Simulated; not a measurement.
The calculation used DFT PBE, scalar-relativistic, plane waves, PAW. Settings: cutoff 420 eV, Γ-centred meshes spaced at most about 0.3 Å⁻¹, and about 0.25 Å⁻¹ or finer for metals (2π included), Gaussian smearing. No spin polarisation.

Temperature and zero-point effects are left out.

Two relaxed structures of In₃As:

A.

```cif
data_structure
_symmetry_space_group_name_H-M 'P6_3/mmc'
_symmetry_Int_Tables_number 194
_cell_length_a 6.8121
_cell_length_b 6.8121
_cell_length_c 5.1566
_cell_angle_alpha 90.000
_cell_angle_beta 90.000
_cell_angle_gamma 120.000
_cell_volume 207.23
loop_
_atom_site_label
_atom_site_type_symbol
_atom_site_symmetry_multiplicity
_atom_site_Wyckoff_symbol
_atom_site_fract_x
_atom_site_fract_y
_atom_site_fract_z
_atom_site_occupancy
In1 In 6 h 0.82809 0.65618 0.25000 1
As1 As 2 c 0.33333 0.66667 0.25000 1
```

B.

```cif
data_structure
_symmetry_space_group_name_H-M 'Fm-3m'
_symmetry_Int_Tables_number 225
_cell_length_a 7.4551
_cell_length_b 7.4551
_cell_length_c 7.4551
_cell_angle_alpha 90.000
_cell_angle_beta 90.000
_cell_angle_gamma 90.000
_cell_volume 414.35
loop_
_atom_site_label
_atom_site_type_symbol
_atom_site_symmetry_multiplicity
_atom_site_Wyckoff_symbol
_atom_site_fract_x
_atom_site_fract_y
_atom_site_fract_z
_atom_site_occupancy
In1 In 4 b 0.50000 0.00000 0.00000 1
In2 In 8 c 0.25000 0.75000 0.75000 1
As1 As 4 a 0.00000 0.00000 0.00000 1
```

Task: Which is lower in energy, and by how much?

Result: A is lower, by 45 meV/atom. A has the Ni3Sn (D0_19) type, space group P6_3/mmc (No. 194), 25.9 Å³/atom and no gap on its mesh; B has the BiF3 (D0_3) type, space group Fm-3m (No. 225), 25.9 Å³/atom and no gap. Counting In atoms around As (those within 1.25 times the shortest such distance or 1.15 times the sum of covalent radii; a plus sign parts nearer from farther groups; the shortest distance is added where it is long for a bond), A has As 12 from 3.2 Å and B has As 8+6 from 3.2 Å. Even the lower one lies +0.06 eV/atom against the reference forms of the elements (uncorrected), so neither is stable at this level. Both come from invented guesses.

Cells relaxed within their symmetry can be saddle points.
